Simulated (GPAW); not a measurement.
Input of a GPAW 26.7.0 run:

The input run.py:

```python
from ase import Atoms
from ase.dft.bandgap import bandgap
from ase.io import write
from ase.units import GPa
from gpaw import GPAW, PW

atoms = Atoms(['Hf', 'C'],
              cell=[[-1.39667323, 2.49718051, 1.84733673],
                    [1.39667323, -2.49718051, 1.84733673],
                    [1.39667323, 2.49718051, -1.84733673]],
              scaled_positions=[[0.98471183, 0.98471183, 0.0],
                                [0.67945483, 0.17945483, 0.5]],
              pbc=True)

calc = GPAW(mode=PW(650),
            xc='PBE',
            kpts={'size': (10, 10, 10), 'gamma': True},
            occupations={'name': 'fermi-dirac', 'width': 0.05},
            nbands=18,
            maxiter=120,
            txt='gpaw.txt')
atoms.calc = calc
energy = atoms.get_potential_energy()
forces = atoms.get_forces()
stress = atoms.get_stress()
calc.write('gs.gpw')
write('result.traj', atoms)
print(f'Energy: {energy:.6f} eV')
print('Forces (eV/A):')
print(forces.round(4))
print('Stress (GPa):', (stress / GPa).round(3))
print('Fermi level:', round(calc.get_fermi_level(), 4), 'eV')
print(f'Gap: {bandgap(calc)[0]:.4f} eV, direct: {bandgap(calc, direct=True)[0]:.4f} eV')
```

Potentials or basis: GPAW PAW data sets (gpaw-data 1.2.1), pw.

The run is started by

```console
$ OMP_NUM_THREADS=1 python run.py
```

Task: Predict the pressure.

Result: 71.9 GPa.

Task: Estimate the band gap on the k mesh.

Result: 0.35 eV, indirect (least direct gap 1.01 eV).

Task: Predict the largest force.

Result: 12.312 eV/Å.

Stress tensor (GPa, compression positive):
```
176.88   0.00   0.00
  0.00 -23.49   0.00
  0.00   0.00  62.25
```

Caveat: the cutoff is short for stress and forces, so pressures can be off by a GPa or more; the pressure on the cell as given is tens of GPa; spin-orbit coupling is left out, which moves the levels of the heavy elements. As with any semilocal functional, this PBE gap is likely too small.

Time and hardware: a run of the PBE single point behind this (2 atoms in its input) took 70 s of wall time on one thread of Arm Neoverse V1. The host was shared with other jobs.
